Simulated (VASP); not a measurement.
Runs of VASP 6.6.1 on C3OH4. The cell holds a molecule in a box, 8 atoms: a = 14.309 Å, b = 14.809 Å, c = 15.309 Å, α = 90.00°, β = 90.00°, γ = 90.00°. 

```tsv
task	level	potentials or basis	cell	cutoff (eV)	grid for exact exchange (PRECFOCK)	screening parameter	atoms held fixed (from 0)	gap on the mesh (eV)	largest force (eV/Å)
single point	HSE06+D3(BJ)	VASP PAW PBE potentials, release 64 (C, O, H)	as given	400	Fast	0.2 1/A	-	4.80	1.17
relaxation of the atoms	PBE+D3(BJ)	VASP PAW PBE potentials, release 64 (C, O, H)	atoms relaxed	400	-	-	[0]	2.91	-
single point	PBE+D3(BJ)	VASP PAW PBE potentials, release 64 (C, O, H)	as given	520	-	-	-	2.90	0.07
single point	PBE+D4	VASP PAW PBE potentials, release 64 (C, O, H)	as given	400	-	-	-	2.91	(a)
single point	LDA	VASP PAW LDA potentials, release 64 (C, O, H)	as given	400	-	-	-	2.79	0.79
single point	RPBE+D3(BJ)	VASP PAW PBE potentials, release 64 (C, O, H)	as given	400	-	-	-	2.95	(b)
single point	RPBE	VASP PAW PBE potentials, release 64 (C, O, H)	as given	400	-	-	-	2.95	0.40
```

Alike in all rows: no spin polarisation; k mesh 1 × 1 × 1; smearing gaussian 0.01 eV.

**Question.** Estimate the missing entries.

**Answer.** (a) 0.03; (b) 0.33.

Caveats: the standard files for N, O and F lose accuracy on very short bonds; the PAW data sets were made with another functional, which shifts forces and pressure a little (some runs).

Wall time of the runs with 8 atoms in the input: LDA single point, 30 s; PBE+D4 single point, 50 s; RPBE single point, 52 s; RPBE+D3(BJ) single point, 52 s; PBE+D3(BJ) single point, 75 s; HSE06+D3(BJ) single point, 99 s; PBE+D3(BJ) relaxation, 5.6 min. They ran on 4 MPI ranks of Intel Xeon Platinum 8488C (Sapphire Rapids). This isn't a like-for-like benchmark. The hosts were shared with other jobs, which can slow a run.
